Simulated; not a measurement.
## Th2S3 in the Bi2Te3-type structure

Level of theory: DFT, PBE, scalar-relativistic, no spin polarisation; plane waves to 420 eV with PAW datasets, 8×8×8 k-mesh, Gaussian smearing of 0.05 eV; PAW files: the program's generated set soft_2.

Space group R-3m:H (No. 166). a = 4.111 Å, b = 4.111 Å, c = 30.888 Å, α = 90.00°, β = 90.00°, γ = 120.00°
```tsv
atom	site	symmetry	x	y	z
Th	6c	3m	0.6667	0.3333	0.7208
S	3a	-3m	0.0000	0.0000	0.0000
S	6c	3m	0.3333	0.6667	0.8991
```

The structure was built from a prototype; whether the compound forms in it isn't claimed.

The cell above was scaled in volume, and shape and atoms were relaxed at each volume within its symmetry. Energies are counted from the cell above.

Cell and atoms are those of this level's equilibrium.

```csv
V (Å³/atom),ΔE (meV/atom),P (GPa)
28.48,0.9,0.27
28.93,0.3,0.14
29.53,0.0,0.03
30.13,0.0,0.01
30.74,?,?
31.34,0.3,-0.05
32.24,0.6,-0.06
33.15,0.9,-0.05
```

Question: Fill in the withheld row.

Answer: ΔE (meV/atom): 0.1, P (GPa): -0.05.

Question: Can a bulk modulus be trusted from these points?

Answer: No. The energies are smooth (scatter 0.02 meV/atom), but the pressures don't fall steadily as the cell grows, and the fit's B0′ of 22.5 is out of the usual range: the curve is too flat or too lopsided over this range, as for soft or weakly bound crystals, and a third-order form can't fix it.

The fit puts its minimum at 29.99 Å³/atom, 0.5 % under the cell above, so zero pressure fixes the volume only loosely here.

Scalar-relativistic only: spin–orbit splittings of the heavy atoms' levels are missing. The structure is built of weakly bound layers, and this functional has no dispersion term, so their spacing and all that hangs on it (volume, the soft elastic constants, low modes, dielectric constants) are poorly given. The run is a metal.

Wall times with 5 atoms in the input, where recorded: PBE single point, 80 s; PBE fixed-volume relaxation (7 runs), 71 to 99 s each. They ran on 4 threads (processor not recorded). Each time covers all that its run computed. The program was a development build.
